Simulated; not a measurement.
LaBi (zincblende structure): what the numbers say

Level of theory: DFT, r²SCAN, scalar-relativistic, no spin polarisation; plane waves to 500 eV with PAW datasets, Γ-centred 6×6×6 mesh, 0.05 eV Gaussian smearing. The datasets are the program's generated set soft_2.

This is a trial structure: such lanthanide and actinide compounds mostly take the rock-salt structure.

The relaxed structure (symmetry read at 0.01 Å). It takes space group F-43m (No. 216, cubic). The conventional cell has a = 7.388 Å, b = 7.388 Å, c = 7.388 Å, α = 90.00°, β = 90.00°, γ = 90.00°. La (site symmetry -43m) has 4 Bi at 3.20 Å as nearest neighbours. Bi (site symmetry -43m) has 4 La at 3.20 Å as nearest neighbours. (Shells end 15 % past the nearest neighbour.)

Results at this level of theory:

| Item | Value |
| --- | --- |
| Volume | 50.41 Å³/atom |
| Band gap | 1.48 eV |
| Smallest direct gap | 1.48 eV |
| Bader charges | La 1.57; Bi -1.57 e |
| f electrons (orthogonalised atomic orbitals) | La 0.15 |
| Formation energy from the elements (0 K, uncorrected) | -0.76 eV/atom |
| Bulk modulus (Birch–Murnaghan) | 32 GPa |
| Pressure derivative B0′ | 4.0 |
| Shear modulus (Hill) | 1.8 GPa |
| Young's modulus | 5.3 GPa |
| Poisson's ratio | 0.47 |
| Elastically stable | barely (least eigenvalue 1.3 GPa), so the shear moduli are uncertain |

Formal charges La³⁺, Bi³⁻ balance and leave closed shells on every ion, so a band insulator is expected, and the gap is 1.48 eV.

It is direct, 1.48 eV. Within 0.6 eV of the edges the projected states are 68 % Bi 6p at the top of the valence band and 69 % La 5d at the bottom of the conduction band. Spin–orbit coupling, left out here, shifts 6p levels by as much as this gap and could close it. The valence edge mixes anion p with metal states, so the bond is partly covalent and the gap isn't a plain transfer from Bi to La.

Bader charges against formal ones: La +1.57 (+3), Bi −1.57 (−3). The cations give up 52 % of the formal charge; Bader charges stay under formal ones because the anions' density reaches into the cations' basins, the more so the higher the formal charge and the softer the anion.

Task: How stiff is it, in energy terms?

Result: B0·V0 = 31.8 GPa × 50.41 Å³ = 10.01 eV/atom sets the scale: near the minimum ΔE ≈ ½ B0 V0 x², with x = V/V0 − 1, and a pressure of 0.3 GPa squeezes the volume by about 1 %. At the ends of the curve: x = −4.0 % predicts 8.0 meV/atom and the run gives 8.6; x = +7.0 % predicts 24.5 meV/atom and the run gives 21.9. Compression costs more and expansion less than the parabola says, since the crystal stiffens as it shrinks; B0′ measures that.

Task: Which Debye temperature follows from the elastic moduli?

Result: K = 32 GPa and G = 1.8 GPa (Hill). With a density of 5.730 g/cm³ (mean mass 173.9 u, 50.41 Å³/atom), K = 31.8 and G = 1.80 GPa from the unrounded constants, v_l = √((K + 4G/3)/ρ) = 2440 m/s and v_t = √(G/ρ) = 560 m/s. The mean [(1/v_l³ + 2/v_t³)/3]^(−1/3) is 640 m/s, and θ_D = (ħ/k_B)(6π²/V)^(1/3) v_m ≈ 52 K, with V the volume an atom.

Semilocal functionals underestimate band gaps, commonly by a third or more. These numbers lack spin–orbit coupling.

Wall time of the runs with 2 atoms in the input, where recorded: r2SCAN single point (6 runs), 3.8 to 26 s each; r2SCAN elastic-constant run, 91 s. They ran on 2 threads of Arm Neoverse V1. Launch command: `dft run input.yaml --threads 2 --pin off --max-ram 2662MiB --backend cpu --events-out ev --progress --plain --runs-dir out`. Each time covers all that its run computed. The hosts were shared with other jobs. The program was a development build.
